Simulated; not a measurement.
# Structure optimisation: antimony, fcc

Level of theory: DFT, PBE, plane waves (420 eV) with PAW, scalar-relativistic.

k-point mesh 11×11×11, Fermi-Dirac smearing 0.1 eV, no spin polarisation. Cell and atoms relax.

Starting structure:

```yaml
crystal:
  lattice:
    - [0.0, 2.3864604735, 2.3864604735]
    - [2.3864604735, 0.0, 2.3864604735]
    - [2.3864604735, 2.3864604735, 0.0]
  atoms:
    - { symbol: Sb, position: [0.0, 0.0, 0.0] }
hamiltonian:
  xc: pbe
  pseudopotentials:
    kind: paw
    paw:
      Sb: "pseudopotentials/Sb.paw"
basis:
  ecutwfc: 420
  fft_grid_basis: typed
kpoints:
  mp_grid: { grid: [11, 11, 11], shift: [0, 0, 0] }
magnetization:
  spin_polarized: false
scf:
  occupations: { method: fermi_dirac, width: 0.1 }
relax:
  max_steps: 60
  f_tol: 0.01
  cell: {}
```

Task: The pressure at the start is 0.6 GPa. By how much does the volume change?

Result: From 27.18 to 27.44 Å³ per atom, 1.0 %. The final cell has a = 4.788 Å.

Task: How much energy does the relaxation gain?

Result: 0.5 meV per atom.

Path of the relaxation (the plane waves are chosen anew near the end, which can shift the energy a little):

```
step  E − E(final) (meV/atom)  V (Å³/atom)  P (GPa)  max force (eV/Å)
   0                     0.46       27.183     0.58             0.000
   1                     0.13       27.529    -0.19             0.000
   2                     0.06       27.444     0.00             0.000
   3                     0.00       27.444    -0.01             0.000
```

Cost: the PBE relaxation behind this took 5.5 s of wall time on one thread (processor not recorded). The program was a development build.
